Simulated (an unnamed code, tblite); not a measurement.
## A script for AgF (GFN1-xTB)

These are simulated results from tblite 0.8.0, not measurements. The cell was built from a prototype and was relaxed with r2SCAN in plane waves (unnamed code). Not every such cell is a known phase. All runs are without spin polarisation.

The symmetry is P6_3mc (No. 186, hexagonal); conventional cell a = 3.086 Å, c = 7.444 Å, 15.35 Å³ an atom. Around Ag lie 4 F at 2.15–2.38 Å; around F lie 4 Ag at 2.15–2.38 Å.

tblite solves periodic systems at the zone centre alone, so the script builds a cluster of 4×4×2 conventional cells (128 atoms), which folds in a coarse mesh of k points.

run.py reads:

```python
import json
from ase import Atoms
from ase.build import make_supercell
from ase.units import Bohr, GPa, Hartree
from tblite.interface import Calculator

atoms = Atoms(['Ag', 'Ag', 'F', 'F'],
              cell=[[3.085929, 0.0, 0.0], [-1.542964, 2.672493, -0.0], [-0.0, -0.0, 7.443873]],
              scaled_positions=[[0.333333, 0.666667, 0.043221], [0.666667, 0.333333, 0.543221], [0.333333, 0.666667, 0.331779], [0.666667, 0.333333, 0.831779]],
              pbc=True)
cluster = make_supercell(atoms, [[4, 0, 0], [0, 4, 0], [0, 0, 2]])
calc = Calculator('GFN1-xTB', cluster.numbers, cluster.positions / Bohr, lattice=cluster.cell[:] / Bohr, periodic=cluster.pbc)
calc.set('temperature', 0.02 / Hartree)
calc.set('max-iter', 150)
res = calc.singlepoint()
levels = res.get('orbital-energies') * Hartree
nv = round(res.get('orbital-occupations').sum() / 2)
cells = len(cluster) // len(atoms)
out = {'energy_per_cell': res.get('energy') * Hartree / cells, 'homo': levels[nv - 1], 'lumo': levels[nv],
       'stress': (-res.get('virial') * Hartree / cluster.get_volume() / GPa).tolist(), 'charges': res.get('charges')[:len(atoms)].tolist(), 'electrons': 2 * nv / cells}
json.dump(out, open('results.json', 'w'))
for key, value in out.items():
    print(key, value)
```

Command: `python run.py`.

Output:

```
------------------------------------------------------------
  cycle        total energy    energy error   density error
------------------------------------------------------------
      1     -573.5955038036  -5.7289207E+02   1.0402942E+00
      2     -577.4127826402  -3.8172788E+00   5.7945708E-01
      3     -577.4978628958  -8.5080256E-02   1.5298525E-01
      4     -577.3229095748   1.7495332E-01   1.7541533E-01
      5     -578.0130753694  -6.9016579E-01   1.1095230E-02
      6     -578.0139360516  -8.6068217E-04   9.1791796E-03
      7     -578.0160694077  -2.1333561E-03   5.2026612E-04
      8     -578.0160759938  -6.5860567E-06   2.5888256E-05
      9     -578.0160759896   4.1379735E-09   2.6159586E-05
     10     -578.0160760057  -1.6049967E-08   3.7017269E-08
------------------------------------------------------------

energy_per_cell -491.5193303900131
homo -10.36338498914362
lumo -9.078009181362853
stress [[2.8579984468694946, -6.281186198508668e-06, 1.0456076083671402e-07], [-6.281186198458845e-06, 2.8579938272084733, -6.036825895453507e-08], [1.045607608869345e-07, -6.03682589527718e-08, 10.385459284518143]]
charges [0.4804176018807229, 0.48041815039132785, -0.4804180604394368, -0.48041828615767956]
electrons 36.0
```

The cycle table is in hartree for the whole cluster, and the lines after it are in eV (the energy for one cell). The printed stress is in GPa and positive in compression, and the pressure is its mean diagonal.

GFN1-xTB gives a gap of 1.29 eV. On the same cell, plane-wave PBE (unnamed code, 12×12×4 k points and the special points) gives a gap of 0.37 eV and r2SCAN a gap of 0.73 eV; on shared hosts these took about 11 and 23 core-seconds on the 4-atom cell. Semilocal gaps usually lie below measured ones. xTB was fitted to molecules, so gaps, charges and pressures of solids can be far off, and the gap also depends on the size of the cluster.

The same script was run on cells scaled at fixed shape and fractional coordinates:

```
volume (Å³/atom)  energy (meV/atom)  pressure (GPa, positive in compression)  gap (eV)
           13.51              152.9                                    23.32      1.16
           14.43               51.0                                    12.79      1.22
           15.35                0.0                                     5.37      1.29
           16.27              -15.0                                     0.14      1.34
           17.19               -4.5                                    -3.57      1.39
```

A Birch-Murnaghan fit puts the minimum at 16.30 Å³/atom, 6.2 % above the given cell, with a bulk modulus of 76.8 GPa at fixed shape.

xTB was fitted mostly to molecules, and a small cluster samples few k points, so gaps, pressures and kinks along a curve can be far from a solid's.

Spin-orbit coupling is left out.
